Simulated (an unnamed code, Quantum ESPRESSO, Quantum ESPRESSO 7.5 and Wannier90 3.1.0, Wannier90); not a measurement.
# straight chain of alternating Si and C, spacing 1.68 Å: Wannier functions and conductance

How many channels does the wire offer, and does a small Wannier basis get them right? The wire: straight chain of alternating Si and C, spacing 1.68 Å.

Main program and level: Quantum ESPRESSO 7.5 and Wannier90 3.1.0; plane-wave DFT, PBE, GBRV ultrasoft pseudopotentials (cross-check by the unnamed code with PAW datasets).

## (1) Set-up

The cell holds 2 atoms: 1 Si and 1 C. Cell: a = 8.000 Å, b = 8.000 Å, c = 3.363 Å, α = 90.0°, β = 90.0°, γ = 90.0°. Vacuum lies along a and b. The structure's axis is c.

## (2) Self-consistent run

Contents of scf.in:

```
&control
  prefix = 'scf'
  outdir = './out'
  pseudo_dir = './pseudo'
  calculation = 'scf'
  tprnfor = .true.
/
&system
  ibrav = 0
  nat = 2
  ntyp = 2
  ecutwfc = 34
  ecutrho = 170
  occupations = 'smearing'
  smearing = 'mv'
  degauss = 0.005
/
&electrons
  conv_thr = 1e-07
  mixing_beta = 0.4
  electron_maxstep = 120
  mixing_mode = 'local-TF'
/
ATOMIC_SPECIES
  Si  28.0850  si_pbe_v1.uspp.F.UPF
  C   12.0110  c_pbe_v1.2.uspp.F.UPF
CELL_PARAMETERS angstrom
  8.00000000000000 0.00000000000000 0.00000000000000
  0.00000000000000 8.00000000000000 0.00000000000000
  0.00000000000000 0.00000000000000 3.36300000000000
ATOMIC_POSITIONS crystal
  Si  0.000000000000 0.000000000000 0.000000000000
  C   0.000000000000 0.000000000000 0.500000000000
K_POINTS automatic
  1 1 20 0 0 0
```

Command:

```console
OMP_NUM_THREADS=1 mpirun -n 2 pw.x -nk 1 -in scf.in > scf.out
```

Log:

```text
Program PWSCF v.7.5 starts
[citation notice left out]

     Parallel version (MPI & OpenMP), running on       2 processor cores
     Number of MPI processes:                 2
     Threads/MPI process:                     1

     MPI processes distributed on     1 nodes
[...]
Current dimensions of program PWSCF are:
     Max number of different atomic species (ntypx) = 10
     Max number of k-points (npk) =  40000
     Max angular momentum in pseudopotentials (lmaxx) =  4
     Message from routine setup:
     using ibrav=0 with symmetry is DISCOURAGED, use correct ibrav instead

     R & G space division:  proc/nbgrp/npool/nimage =       2
     Subspace diagonalization in iterative solution of the eigenvalue problem:
     a serial algorithm will be used

     Parallelization info
     --------------------
     sticks:   dense  smooth     PW     G-vecs:    dense   smooth      PW
     Min        1546    1234    362                27147    19449    3124
     Max        1547    1235    363                27148    19450    3125
     Sum        3093    2469    725                54295    38899    6249

     Using Slab Decomposition

     bravais-lattice index     =            0
     lattice parameter (alat)  =      15.1178  a.u.
     unit-cell volume          =    1452.4575 (a.u.)^3
     number of atoms/cell      =            2
     number of atomic types    =            2
     number of electrons       =         8.00
     number of Kohn-Sham states=            8
     kinetic-energy cutoff     =      34.0000  Ry
     charge density cutoff     =     170.0000  Ry
     scf convergence threshold =      1.0E-07
     mixing beta               =       0.4000
     number of iterations used =            8  local-TF  mixing
     Exchange-correlation= SLA  PW   PBE  PBE
                           (   1   4   3   4   0   0   0)

     celldm(1)=  15.117809  celldm(2)=   0.000000  celldm(3)=   0.000000
     celldm(4)=   0.000000  celldm(5)=   0.000000  celldm(6)=   0.000000

     crystal axes: (cart. coord. in units of alat)
               a(1) = (   1.000000   0.000000   0.000000 )
               a(2) = (   0.000000   1.000000   0.000000 )
               a(3) = (   0.000000   0.000000   0.420375 )

     reciprocal axes: (cart. coord. in units 2 pi/alat)
               b(1) = (  1.000000  0.000000  0.000000 )
               b(2) = (  0.000000  1.000000  0.000000 )
               b(3) = (  0.000000  0.000000  2.378828 )

     PseudoPot. # 1 for Si read from file:
     ./pseudo/si_pbe_v1.uspp.F.UPF
     Pseudo is Ultrasoft + core correction, Zval =  4.0
     Generated by new atomic code, or converted to UPF format
     Using radial grid of  899 points,  6 beta functions with:
                l(1) =   0
                l(2) =   0
                l(3) =   1
                l(4) =   1
                l(5) =   2
                l(6) =   2
     Q(r) pseudized with  8 coefficients,  rinner =    0.900   0.900   0.900
                                                       0.900   0.900

     PseudoPot. # 2 for C  read from file:
     ./pseudo/c_pbe_v1.2.uspp.F.UPF
     Pseudo is Ultrasoft + core correction, Zval =  4.0
     Generated by new atomic code, or converted to UPF format
     Using radial grid of  721 points,  4 beta functions with:
                l(1) =   0
                l(2) =   0
                l(3) =   1
                l(4) =   1
     Q(r) pseudized with  8 coefficients,  rinner =    1.100   1.100   1.100

     atomic species   valence    mass     pseudopotential
     Si                4.00    28.08500     Si( 1.00)
     C                 4.00    12.01100     C ( 1.00)

     16 Sym. Ops., with inversion, found

   Cartesian axes

     site n.     atom                  positions (alat units)
         1        Si     tau(   1) = (   0.0000000   0.0000000   0.0000000  )
         2        C      tau(   2) = (   0.0000000   0.0000000   0.2101875  )

     number of k points=    11  Marzari-Vanderbilt smearing, width (Ry)=  0.0050
                       cart. coord. in units 2pi/alat
        k(    1) = (   0.0000000   0.0000000   0.0000000), wk =   0.1000000
        k(    2) = (   0.0000000   0.0000000   0.1189414), wk =   0.2000000
        k(    3) = (   0.0000000   0.0000000   0.2378828), wk =   0.2000000
        k(    4) = (   0.0000000   0.0000000   0.3568243), wk =   0.2000000
        k(    5) = (   0.0000000   0.0000000   0.4757657), wk =   0.2000000
        k(    6) = (   0.0000000   0.0000000   0.5947071), wk =   0.2000000
        k(    7) = (   0.0000000   0.0000000   0.7136485), wk =   0.2000000
        k(    8) = (   0.0000000   0.0000000   0.8325899), wk =   0.2000000
        k(    9) = (   0.0000000   0.0000000   0.9515314), wk =   0.2000000
        k(   10) = (   0.0000000   0.0000000   1.0704728), wk =   0.2000000
        k(   11) = (   0.0000000   0.0000000  -1.1894142), wk =   0.1000000

     Dense  grid:    54295 G-vectors     FFT dimensions: (  64,  64,  27)

     Smooth grid:    38899 G-vectors     FFT dimensions: (  60,  60,  24)

     Estimated max dynamical RAM per process >     100.29 MB

     Estimated total dynamical RAM >     200.58 MB

     Initial potential from superposition of free atoms

     starting charge       7.9993, renormalised to       8.0000

     negative rho (up, down):  1.174E-05 0.000E+00
     Starting wfcs are    8 randomized atomic wfcs

     total cpu time spent up to now is        1.0 secs

     per-process dynamical memory:    25.4 Mb

     Self-consistent Calculation

     iteration #  1     ecut=    34.00 Ry     beta= 0.40
     Davidson diagonalization with overlap
     ethr =  1.00E-02,  avg # of iterations =  5.0

     negative rho (up, down):  9.194E-08 0.000E+00

     total cpu time spent up to now is        1.5 secs

     total energy              =     -20.83186030 Ry
     estimated scf accuracy    <       1.01167341 Ry

     iteration #  2     ecut=    34.00 Ry     beta= 0.40
[...]
total energy              =     -20.79383405 Ry
     estimated scf accuracy    <       0.24129498 Ry

     iteration #  3     ecut=    34.00 Ry     beta= 0.40
[...]
total energy              =     -20.82350855 Ry
     estimated scf accuracy    <       0.02105021 Ry

     iteration #  4     ecut=    34.00 Ry     beta= 0.40
[...]
total energy              =     -20.82088447 Ry
     estimated scf accuracy    <       0.00870872 Ry

     iteration #  5     ecut=    34.00 Ry     beta= 0.40
[...]
total energy              =     -20.82179087 Ry
     estimated scf accuracy    <       0.00203757 Ry

     iteration #  6     ecut=    34.00 Ry     beta= 0.40
[...]
total energy              =     -20.82166561 Ry
     estimated scf accuracy    <       0.00071240 Ry

     iteration #  7     ecut=    34.00 Ry     beta= 0.40
[...]
negative rho (up, down):  1.265E-04 0.000E+00

[...]
total energy              =     -20.82192194 Ry
     estimated scf accuracy    <       0.00009646 Ry

     iteration #  8     ecut=    34.00 Ry     beta= 0.40
[...]
negative rho (up, down):  1.778E-04 0.000E+00

[...]
total energy              =     -20.82194056 Ry
     estimated scf accuracy    <       0.00004617 Ry

     iteration #  9     ecut=    34.00 Ry     beta= 0.40
[...]
negative rho (up, down):  1.091E-04 0.000E+00

[...]
total energy              =     -20.82195480 Ry
     estimated scf accuracy    <       0.00000418 Ry

     iteration # 10     ecut=    34.00 Ry     beta= 0.40
[...]
negative rho (up, down):  1.020E-04 0.000E+00

[...]
total energy              =     -20.82195521 Ry
     estimated scf accuracy    <       0.00000071 Ry

     iteration # 11     ecut=    34.00 Ry     beta= 0.40
[...]
negative rho (up, down):  1.033E-04 0.000E+00

[...]
End of self-consistent calculation

          k = 0.0000 0.0000 0.0000 (  4855 PWs)   bands (ev):

   -15.7153  -8.1709  -6.1026  -6.1026  -2.2705   0.6931   1.8077   2.3273

          k = 0.0000 0.0000 0.1189 (  4839 PWs)   bands (ev):

   -15.6904  -8.2789  -6.0749  -6.0749  -2.1725   0.7382   1.8406   2.2928

          k = 0.0000 0.0000 0.2379 (  4823 PWs)   bands (ev):

   -15.6162  -8.5781  -5.9918  -5.9918  -1.9048   0.8728   2.1349   2.1351

          k = 0.0000 0.0000 0.3568 (  4816 PWs)   bands (ev):

   -15.4936  -9.0131  -5.8540  -5.8540  -1.5257   1.0940   1.7427   1.7428

          k = 0.0000 0.0000 0.4758 (  4844 PWs)   bands (ev):

   -15.3242  -9.5280  -5.6629  -5.6629  -1.0928   1.1370   1.1370   1.3938

          k = 0.0000 0.0000 0.5947 (  4856 PWs)   bands (ev):

   -15.1112 -10.0788  -5.4208  -5.4208  -0.6469   0.4408   0.4408   1.7559

[...]
the Fermi energy is    -3.5833 ev

!    total energy              =     -20.82195538 Ry
     estimated scf accuracy    <          3.8E-09 Ry
     smearing contrib. (-TS)   =       0.00000000 Ry
     internal energy E=F+TS    =     -20.82195538 Ry

     The total energy is F=E-TS. E is the sum of the following terms:
     one-electron contribution =     -33.97338431 Ry
     hartree contribution      =      18.16407436 Ry
     xc contribution           =      -7.69727619 Ry
     ewald contribution        =       2.68463076 Ry

     convergence has been achieved in  11 iterations

     negative rho (up, down):  1.033E-04 0.000E+00

     Forces acting on atoms (cartesian axes, Ry/au):

     atom    1 type  1   force =     0.00000000    0.00000000    0.00000000
     atom    2 type  2   force =     0.00000000    0.00000000    0.00000000

     Total force =     0.000000     Total SCF correction =     0.000000

[...]
=------------------------------------------------------------------------------=
   JOB DONE.
=------------------------------------------------------------------------------=
```

It took 7.2 s on 2 MPI ranks of AMD EPYC 7R43, shared host; peak memory 0.32 GiB.

Read from the output:

- free energy: -283.2971 eV
- Fermi energy: -3.583 eV

The program's own clock; routines nest. Time by routine:

| routine | wall time (s) | calls |
| --- | --- | --- |
| PWSCF | 6.42 | 1 |
| electrons | 5.27 | 1 |
| c_bands | 1.81 | 11 |
| cegterg | 1.62 | 121 |
| sum_band | 1.52 | 11 |
| h_psi | 1.42 | 486 |
| fftw | 1.4 | 6100 |
| vloc_psi | 1.31 | 486 |
| newd | 1.26 | 12 |
| init_run | 0.85 | 1 |
| ffts | 0.65 | 889 |
| mix_rho | 0.59 | 11 |
| potinit | 0.36 | 1 |
| interpolate | 0.33 | 12 |

The run needed 11 iterations to bring the estimated error under 1e-07 Ry.

## (3) Full uniform mesh without symmetry

Wannier90 needs the states on a whole uniform mesh, listed point by point, without symmetry.

nscf.in is the input of step 2 with these lines changed:

```diff
@@ -1,7 +1,6 @@
 &control
-  prefix = 'scf'
+  prefix = 'nscf'
   outdir = './out'
   pseudo_dir = './pseudo'
-  calculation = 'scf'
-  tprnfor = .true.
+  calculation = 'nscf'
 /
@@ -16,5 +15,8 @@
   degauss = 0.005
+  nosym = .true.
+  noinv = .true.
+  nbnd = 18
 /
 &electrons
-  conv_thr = 1e-07
+  conv_thr = 1e-09
   mixing_beta = 0.4
@@ -22,2 +24,3 @@
   mixing_mode = 'local-TF'
+  diago_full_acc = .true.
 /
@@ -33,3 +36,13 @@
   C   0.000000000000 0.000000000000 0.500000000000
-K_POINTS automatic
-  1 1 20 0 0 0
+K_POINTS crystal
+10
+  0.0000000000 0.0000000000 0.0000000000 0.1
+  0.0000000000 0.0000000000 0.1000000000 0.1
+  0.0000000000 0.0000000000 0.2000000000 0.1
+  0.0000000000 0.0000000000 0.3000000000 0.1
+  0.0000000000 0.0000000000 0.4000000000 0.1
+  0.0000000000 0.0000000000 0.5000000000 0.1
+  0.0000000000 0.0000000000 0.6000000000 0.1
+  0.0000000000 0.0000000000 0.7000000000 0.1
+  0.0000000000 0.0000000000 0.8000000000 0.1
+  0.0000000000 0.0000000000 0.9000000000 0.1
```

Command:

```console
cp -r out/scf.save out/nscf.save
cp out/scf.xml out/nscf.xml
OMP_NUM_THREADS=1 mpirun -n 2 pw.x -nk 1 -in nscf.in > nscf.out
```

Log:

```text
[banner, memory and clock lines left out]
Program PWSCF v.7.5 starts
[citation notice left out]

[...]
bravais-lattice index     =            0
     lattice parameter (alat)  =      15.1178  a.u.
     unit-cell volume          =    1452.4575 (a.u.)^3
     number of atoms/cell      =            2
     number of atomic types    =            2
     number of electrons       =         8.00
     number of Kohn-Sham states=           18
     kinetic-energy cutoff     =      34.0000  Ry
     charge density cutoff     =     170.0000  Ry
     Exchange-correlation= SLA  PW   PBE  PBE
                           (   1   4   3   4   0   0   0)

[...]
PseudoPot. # 1 for Si read from file:
     ./pseudo/si_pbe_v1.uspp.F.UPF
     Pseudo is Ultrasoft + core correction, Zval =  4.0
     Generated by new atomic code, or converted to UPF format
     Using radial grid of  899 points,  6 beta functions with:
                l(1) =   0
                l(2) =   0
                l(3) =   1
                l(4) =   1
                l(5) =   2
                l(6) =   2
     Q(r) pseudized with  8 coefficients,  rinner =    0.900   0.900   0.900
                                                       0.900   0.900

     PseudoPot. # 2 for C  read from file:
     ./pseudo/c_pbe_v1.2.uspp.F.UPF
     Pseudo is Ultrasoft + core correction, Zval =  4.0
     Generated by new atomic code, or converted to UPF format
     Using radial grid of  721 points,  4 beta functions with:
                l(1) =   0
                l(2) =   0
                l(3) =   1
                l(4) =   1
     Q(r) pseudized with  8 coefficients,  rinner =    1.100   1.100   1.100

     atomic species   valence    mass     pseudopotential
     Si                4.00    28.08500     Si( 1.00)
     C                 4.00    12.01100     C ( 1.00)

     No symmetry found

[...]
number of k points=    10  Marzari-Vanderbilt smearing, width (Ry)=  0.0050
[...]
Dense  grid:    54295 G-vectors     FFT dimensions: (  64,  64,  27)

     Smooth grid:    38899 G-vectors     FFT dimensions: (  60,  60,  24)

     The potential is recalculated from file :
     ./out/nscf.save/charge-density

     negative rho (up, down):  1.033E-04 0.000E+00
     Starting wfcs are    8 randomized atomic wfcs +   10 random wfcs

     Band Structure Calculation
     Davidson diagonalization with overlap

     ethr =  1.25E-11,  avg # of iterations = 57.2

     End of band structure calculation

          k = 0.0000 0.0000 0.0000 (  4855 PWs)   bands (ev):

   -15.7157  -8.1714  -6.1029  -6.1029  -2.2706   0.6947   1.8094   2.3278
     2.3278   2.8463   3.8010   4.0337   4.0337   5.9466   5.9466   5.9686
     6.6364   8.0615

          k = 0.0000 0.0000 0.2379 (  4823 PWs)   bands (ev):

   -15.6167  -8.5786  -5.9921  -5.9921  -1.9049   0.8743   1.9408   2.1353
     2.1353   2.9753   3.6812   3.6812   3.9494   5.7649   5.7649   6.0884
     6.7763   8.2158

[...]
the Fermi energy is    -3.5979 ev
     (compare with:    -3.5833 eV, computed in scf)

[...]
```

Run time: 6.2 s. Hardware: 2 MPI ranks; peak memory 0.13 GiB; 12 s of CPU time.

This step gave:

- Fermi energy: -3.598 eV

The program's own clock; routines nest. Time by routine:

```csv
routine,wall time (s),calls
PWSCF,5.41,1
electrons,4.49,1
c_bands,4.49,1
cegterg,4.35,33
h_psi,3.36,615
vloc_psi,3.14,615
fftw,2.84,12230
init_run,0.78,1
potinit,0.35,1
ffts,0.32,1
interpolate,0.32,1
hinit0,0.28,1
fft,0.22,13
cdiaghg,0.17,582
```

[end of part 1 of 4]

[Logs are printed without paths, hosts, clocks, repeated set-up lines and the standing remarks that a program may print on its own settings, such as how far it seeks lower states.]

[Hosts, paths, dates, database ids (printed as entryN), source tags and the programs' standing remarks are cut or masked in the printed files.]

[Maps of the electrostatic potential energy from the unnamed code leave out the sawtooth potential of an applied field or a dipole correction, so their vacuum need not be flat; planar profiles and work functions include it.]
